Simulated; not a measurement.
**Relaxing FeCl3**

Theory: DFT PBE, scalar-relativistic, plane waves, PAW. Cutoff 420 eV, Γ-centred k mesh, Gaussian smearing, collinear spin, first started from parallel moments.

FeCl3 was placed on the anti-Na3As structure type (P6_3/mmc, No. 194), with Fe in place of As, Cl in place of Na, at a guessed volume.

```yaml
crystal:
  lattice:
    - [5.58531, 0.00000, 0.00000]
    - [-2.79265, 4.83702, 0.00000]
    - [0.00000, 0.00000, 9.75767]
  atoms:
    - { symbol: Fe, position: [0.33333, 0.66667, 0.25000] }
    - { symbol: Fe, position: [0.66667, 0.33333, 0.75000] }
    - { symbol: Cl, position: [0.00000, 0.00000, 0.25000] }
    - { symbol: Cl, position: [0.00000, 0.00000, 0.75000] }
    - { symbol: Cl, position: [0.33333, 0.66667, 0.58330] }
    - { symbol: Cl, position: [0.66667, 0.33333, 0.08330] }
    - { symbol: Cl, position: [0.33333, 0.66667, 0.91670] }
    - { symbol: Cl, position: [0.66667, 0.33333, 0.41670] }
```

Steps on the 6×6×2 mesh (8 atoms). 12 of 24 steps are shown, and the free energy counts from the last. Trial steps that were taken back and renewals of the plane-wave basis can be among the rows.

| step | ΔF (meV/atom) | V (Å³/atom) | P (GPa) | largest force component (eV/Å) |
| --- | --- | --- | --- | --- |
| 1 | 1134.8 | 32.95 | -7.57 | 0.453 |
| 3 | 679.1 | 24.98 | -7.49 | 0.805 |
| 5 | 389.9 | 21.02 | -0.68 | 0.941 |
| 7 | 314.9 | 22.96 | 3.48 | 0.645 |
| 9 | 282.4 | 26.44 | 0.27 | 0.001 |
| 11 | 245.9 | 29.26 | 0.51 | 0.361 |
| 14 | 137.0 | 28.97 | 0.34 | 0.013 |
| 16 | 80.1 | 27.93 | 0.09 | 0.051 |
| 18 | 71.5 | 26.98 | 0.04 | 0.017 |
| 20 | 22.3 | 27.34 | 0.75 | 0.087 |
| 22 | 4.8 | 28.80 | 0.30 | 0.053 |
| 24 | 0.0 | 29.56 | 0.15 | 0.013 |

Steps on the 12×12×4 mesh (8 atoms). 5 of 9 steps are shown, and the free energy counts from the last.

```
step  ΔF (meV/atom) V (Å³/atom) P (GPa) largest force component (eV/Å)
   1            2.5        29.56     0.16                           0.011
   2            1.4        30.10     0.14                           0.018
   3            0.5        30.93     0.10                           0.045
   6            0.1        31.30     0.01                           0.000
   9            0.0        31.68     0.01                           0.001
```

A final relaxation ran on a 12×12×4 mesh. The relaxed crystal, P6_3/mmc (No. 194):

```
Fe Cl
1.0
     4.38510    0.00000    0.00000
    -2.19255    3.79761    0.00000
     0.00000    0.00000   15.22128
Fe Cl
2 6
Direct
  0.33333 0.66667 0.25000
  0.66667 0.33333 0.75000
  0.00000 0.00000 0.25000
  0.00000 0.00000 0.75000
  0.33333 0.66667 0.39139
  0.66667 0.33333 0.89139
  0.33333 0.66667 0.10861
  0.66667 0.33333 0.60861
```

- Volume per atom: 31.7 Å³
- Density: 2.1 g/cm³
- Energy over the elements: -0.56 eV/atom
- Gap on the 12×12×4 mesh: 0 eV (a metal)
- Net moment per atom: 1.14 μB
- Largest site moment: 3.40 μB

Formation energies are uncorrected and refer to the elements' standard structures at the same level (Cl₂ as a molecule).

The final run used a 12×12×4 mesh on its 8-atom cell and 0.10 eV smearing. For metals, differences of a few meV/atom aren't resolved. No dispersion correction is applied, so the spacing between layers, chains or molecules is poorly fixed, and with it the volume and density.

Symmetry constrained the relaxation, so the result can be a saddle point.

Cost: 4 runs of about 19 core-minutes in all, on Intel Xeon 6975P-C (Granite Rapids) (shared hosts).